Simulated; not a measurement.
# Zn₃Re: from a trial structure to a relaxed crystal

Theory: DFT PBE, scalar-relativistic, plane waves, PAW. Cutoff 420 eV, Γ-centred k mesh, Gaussian smearing, no spin polarisation in the final step.

Zn₃Re was placed on the Cu3Au (L1_2) structure type (Pm-3m, No. 221), with Re in place of Au, Zn in place of Cu, at a guessed volume.

```
Zn Re
1.0
     3.80978    0.00000    0.00000
     0.00000    3.80978    0.00000
     0.00000    0.00000    3.80978
Zn Re
3 1
Direct
  0.00000 0.50000 0.50000
  0.50000 0.00000 0.50000
  0.50000 0.50000 0.00000
  0.00000 0.00000 0.00000
```

Steps on the 12×12×12 mesh (4 atoms). 3 of 4 steps are shown, and the free energy counts from the last. Trial steps that were taken back and renewals of the plane-wave basis can be among the rows.

| step | ΔF (meV/atom) | V (Å³/atom) | P (GPa) |
| --- | --- | --- | --- |
| 1 | 2.5 | 13.82 | 3.07 |
| 2 | 0.3 | 14.13 | -0.42 |
| 4 | 0.0 | 14.09 | -0.01 |

A final relaxation ran on a 12×12×12 mesh. The relaxed crystal, Pm-3m (No. 221):

```cif
data_structure
_symmetry_space_group_name_H-M 'Pm-3m'
_symmetry_Int_Tables_number 221
_cell_length_a 3.8341
_cell_length_b 3.8341
_cell_length_c 3.8341
_cell_angle_alpha 90.000
_cell_angle_beta 90.000
_cell_angle_gamma 90.000
_cell_volume 56.36
loop_
_atom_site_label
_atom_site_type_symbol
_atom_site_symmetry_multiplicity
_atom_site_Wyckoff_symbol
_atom_site_fract_x
_atom_site_fract_y
_atom_site_fract_z
_atom_site_occupancy
Zn1 Zn 3 c 0.00000 0.50000 0.50000 1
Re1 Re 1 a 0.00000 0.00000 0.00000 1
```

| Property | Result |
| --- | --- |
| Volume per atom | 14.09 Å³ |
| Density | 11.26 g/cm³ |
| Energy over the elements | 0.19 eV/atom |
| Gap on the 12×12×12 mesh | 0 eV (a metal) |

Energies over the elements count from the elements' standard structures at the same level, with no empirical corrections.

The final run used a 12×12×12 mesh on its 4-atom cell and 0.10 eV smearing. For metals, differences of a few meV/atom aren't resolved. Spin–orbit coupling is left out.

A later test with randomly moved atoms came back to it.

Cost: 4 runs of about 12 core-minutes in all, on Arm Neoverse N1 (shared hosts).